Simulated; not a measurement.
# Cu2F3: from a trial structure to a relaxed crystal

These are results of DFT PBE, scalar-relativistic, plane waves, PAW, not measurements. Cutoff 420 eV, Γ-centred k mesh, Gaussian smearing, collinear spin, first started from parallel moments.

Cu2F3 was placed on the sites of a reported Mg3P2 cell (Pn-3m, No. 224), with Cu in place of P, F in place of Mg, at a guessed volume.

```
CELL_PARAMETERS angstrom
5.08756 0.00000 0.00000
0.00000 5.08756 0.00000
0.00000 0.00000 5.08756
ATOMIC_POSITIONS crystal
Cu 0.25000 0.25000 0.25000
Cu 0.25000 0.75000 0.75000
Cu 0.75000 0.75000 0.25000
Cu 0.75000 0.25000 0.75000
F 0.00000 0.50000 0.50000
F 0.00000 0.50000 0.00000
F 0.50000 0.00000 0.50000
F 0.00000 0.00000 0.50000
F 0.50000 0.00000 0.00000
F 0.50000 0.50000 0.00000
```

Cell and atoms relax at zero pressure; the relaxation can't lower the symmetry of the start.

Formation energies are uncorrected and refer to the elements' standard structures at the same level (F₂ as a molecule).

(1) What does it relax into?

(2) What are its volume, energy, gap and moment?

Answers

(1) It keeps Pn-3m (No. 224). Conventional cell: a = 5.005 Å. Around Cu lie 6 F at 2.17 Å; around F lie 4 Cu at 2.17 Å and 4 F at 2.50 Å.

```cif
data_structure
_symmetry_space_group_name_H-M 'Pn-3m:1'
_symmetry_Int_Tables_number 224
_cell_length_a 5.0046
_cell_length_b 5.0046
_cell_length_c 5.0046
_cell_angle_alpha 90.000
_cell_angle_beta 90.000
_cell_angle_gamma 90.000
_cell_volume 125.35
loop_
_atom_site_label
_atom_site_type_symbol
_atom_site_symmetry_multiplicity
_atom_site_Wyckoff_symbol
_atom_site_fract_x
_atom_site_fract_y
_atom_site_fract_z
_atom_site_occupancy
Cu1 Cu 4 b 0.25000 0.25000 0.25000 1
F1 F 6 d 0.00000 0.50000 0.50000 1
```

(2) The volume per atom is 12.53 Å³ and the density is 4.88 g/cm³. The energy over the elements is -1.15 eV/atom, the gap on the 8×8×8 mesh is 0 eV (a metal) and the net moment per atom is 0.20 μB. The largest site moment is 0.41 μB.

The final run used a 8×8×8 mesh on its 10-atom cell and 0.10 eV smearing. The k mesh leaves about 4 meV/atom of noise in metals. Symmetry constrained the relaxation, so the result can be a saddle point.

Cost: 2 runs of about 5.5 core-minutes in all, on Arm Neoverse V1 (shared hosts).